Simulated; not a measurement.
Theory: DFT PBE, scalar-relativistic, plane waves, PAW. All cells share a 420 eV cutoff and Γ-centred k meshes spaced at most about 0.3 Å⁻¹ (about 0.25 or finer for metals, 2π included). No spin polarisation.

These are static total energies at zero pressure.

Compare these two cells of Lu3F2, each relaxed at this level.

1.

```yaml
crystal:
  lattice:
    - [3.69714, 0.00000, 0.00000]
    - [-1.84857, 3.20181, 0.00000]
    - [0.00000, 0.00000, 9.42192]
  atoms:
    - { symbol: Lu, position: [0.66667, 0.33333, 0.17753] }
    - { symbol: Lu, position: [0.66667, 0.33333, 0.82247] }
    - { symbol: Lu, position: [0.00000, 0.00000, 0.50000] }
    - { symbol: F, position: [0.00000, 0.00000, 0.00000] }
    - { symbol: F, position: [0.33333, 0.66667, 0.50000] }
```

2.

```yaml
crystal:
  lattice:
    - [4.48448, 0.00000, 0.00000]
    - [0.00000, 4.48448, 0.00000]
    - [0.00000, 0.00000, 6.44248]
  atoms:
    - { symbol: Lu, position: [0.50000, 0.00000, 0.85736] }
    - { symbol: Lu, position: [0.00000, 0.50000, 0.85736] }
    - { symbol: Lu, position: [0.00000, 0.00000, 0.24653] }
    - { symbol: F, position: [0.00000, 0.00000, 0.58055] }
    - { symbol: F, position: [0.50000, 0.50000, 0.72820] }
```

Task: Which form is favoured at zero pressure, and by what margin per atom?

Result: Cell 1 is lower, by 58 meV/atom. Cell 1 has space group P-6m2 (No. 187), 22.3 Å³/atom and no gap on its mesh; cell 2 has space group P4mm (No. 99), 25.9 Å³/atom and no gap. Counting F atoms around Lu (those within 1.25 times the shortest such distance or 1.15 times the sum of covalent radii; a plus sign parts nearer from farther groups; a slash parts the counts of unlike sites), cell 1 has Lu 3 and cell 2 has Lu 1/2+2. The denser one is the lower, and pressure would at first widen the difference. In cell 1, Lu on a site of symmetry 3m is surrounded by 3 F at 2.71 Å; Lu on a site of symmetry -6m2 has 3 F at 2.13 Å; around F on its first site lie 6 Lu at 2.71 Å; 1 more site not described. In cell 2, Lu on a site of symmetry 2mm is surrounded by 2 F at 2.39 Å and 2 F at 2.86 Å; Lu on a site of symmetry 4mm has 1 F at 2.15 Å; around F on its first site lies 1 Lu at 2.15 Å; 1 more site not described. Both come from invented guesses.

In P-6m2, P4mm an odd number of electrons in the primitive cell allows no gap without spin; a larger cell or a magnetic state could open one. Cells relaxed within their symmetry can be saddle points.
